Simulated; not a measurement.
Level of theory: DFT PBE, scalar-relativistic, plane waves, PAW. Several structures of InTe4 were relaxed, and the powder pattern of one of them was computed from 10° to 70° in 2θ (λ = 1.5406 Å; lines under 1 % are left out).

Cu Kα1 powder pattern (kinematic, no thermal factors).
```json
{"2θ (°)": "10.97", "relative intensity": "17"}
{"2θ (°)": "19.11", "relative intensity": "2"}
{"2θ (°)": "22.04", "relative intensity": "33"}
{"2θ (°)": "22.09", "relative intensity": "12"}
{"2θ (°)": "29.33", "relative intensity": "38"}
{"2θ (°)": "29.37", "relative intensity": "6"}
{"2θ (°)": "32.44", "relative intensity": "100"}
{"2θ (°)": "35.25", "relative intensity": "19"}
{"2θ (°)": "38.70", "relative intensity": "3"}
{"2θ (°)": "38.78", "relative intensity": "3"}
{"2θ (°)": "40.42", "relative intensity": "3"}
{"2θ (°)": "43.51", "relative intensity": "2"}
{"2θ (°)": "43.58", "relative intensity": "24"}
{"2θ (°)": "44.96", "relative intensity": "13"}
{"2θ (°)": "45.08", "relative intensity": "4"}
{"2θ (°)": "45.75", "relative intensity": "38"}
{"2θ (°)": "49.36", "relative intensity": "5"}
{"2θ (°)": "51.43", "relative intensity": "4"}
{"2θ (°)": "52.04", "relative intensity": "1"}
{"2θ (°)": "55.95", "relative intensity": "2"}
{"2θ (°)": "56.01", "relative intensity": "3"}
{"2θ (°)": "59.12", "relative intensity": "6"}
{"2θ (°)": "59.74", "relative intensity": "3"}
{"2θ (°)": "60.85", "relative intensity": "1"}
{"2θ (°)": "60.92", "relative intensity": "15"}
{"2θ (°)": "61.49", "relative intensity": "3"}
{"2θ (°)": "63.33", "relative intensity": "3"}
{"2θ (°)": "64.40", "relative intensity": "14"}
{"2θ (°)": "64.48", "relative intensity": "14"}
{"2θ (°)": "64.49", "relative intensity": "1"}
{"2θ (°)": "66.09", "relative intensity": "12"}
{"2θ (°)": "68.47", "relative intensity": "4"}
{"2θ (°)": "70.00", "relative intensity": "1"}
```

Question: Which structure gives it?
A.

```cif
data_structure
_symmetry_space_group_name_H-M 'R-3m:H'
_symmetry_Int_Tables_number 166
_cell_length_a 4.4464
_cell_length_b 4.4464
_cell_length_c 28.0419
_cell_angle_alpha 90.000
_cell_angle_beta 90.000
_cell_angle_gamma 120.000
_cell_volume 480.14
loop_
_atom_site_label
_atom_site_type_symbol
_atom_site_symmetry_multiplicity
_atom_site_Wyckoff_symbol
_atom_site_fract_x
_atom_site_fract_y
_atom_site_fract_z
_atom_site_occupancy
In1 In 3 a 0.00000 0.00000 0.00000 1
Te1 Te 6 c 0.66667 0.33333 0.72881 1
Te2 Te 6 c 0.00000 0.00000 0.80209 1
```

B.

```cif
data_structure
_symmetry_space_group_name_H-M 'Fmmm'
_symmetry_Int_Tables_number 69
_cell_length_a 6.2309
_cell_length_b 10.6244
_cell_length_c 11.5869
_cell_angle_alpha 90.000
_cell_angle_beta 90.000
_cell_angle_gamma 90.000
_cell_volume 767.05
loop_
_atom_site_label
_atom_site_type_symbol
_atom_site_symmetry_multiplicity
_atom_site_Wyckoff_symbol
_atom_site_fract_x
_atom_site_fract_y
_atom_site_fract_z
_atom_site_occupancy
In1 In 4 a 0.00000 0.00000 0.00000 1
Te1 Te 8 c 0.00000 0.75000 0.25000 1
Te2 Te 8 i 0.50000 0.00000 0.13105 1
```

C.

```cif
data_structure
_symmetry_space_group_name_H-M 'P4/nmm:1'
_symmetry_Int_Tables_number 129
_cell_length_a 8.8363
_cell_length_b 8.8363
_cell_length_c 4.9872
_cell_angle_alpha 90.000
_cell_angle_beta 90.000
_cell_angle_gamma 90.000
_cell_volume 389.40
loop_
_atom_site_label
_atom_site_type_symbol
_atom_site_symmetry_multiplicity
_atom_site_Wyckoff_symbol
_atom_site_fract_x
_atom_site_fract_y
_atom_site_fract_z
_atom_site_occupancy
In1 In 2 a 0.00000 0.00000 0.00000 1
Te1 Te 8 i 0.50000 0.24788 0.58736 1
```

D.

```cif
data_structure
_symmetry_space_group_name_H-M 'P4/nbm:1'
_symmetry_Int_Tables_number 125
_cell_length_a 6.5624
_cell_length_b 6.5624
_cell_length_c 8.0583
_cell_angle_alpha 90.000
_cell_angle_beta 90.000
_cell_angle_gamma 90.000
_cell_volume 347.03
loop_
_atom_site_label
_atom_site_type_symbol
_atom_site_symmetry_multiplicity
_atom_site_Wyckoff_symbol
_atom_site_fract_x
_atom_site_fract_y
_atom_site_fract_z
_atom_site_occupancy
In1 In 2 a 0.00000 0.00000 0.00000 1
Te1 Te 8 m 0.35106 0.85106 0.75162 1
```

Answer: D. Its strongest line, at 2θ = 32.44°, has d = λ/(2 sin θ) = 2.758 Å and is the (2 1 1) reflection of the conventional P4/nbm cell with a = 6.562 Å, c = 8.058 Å. The others have their strongest lines at 28.1° (A); 22.7° (B); 33.8° (C).

The cells needn't be stable.
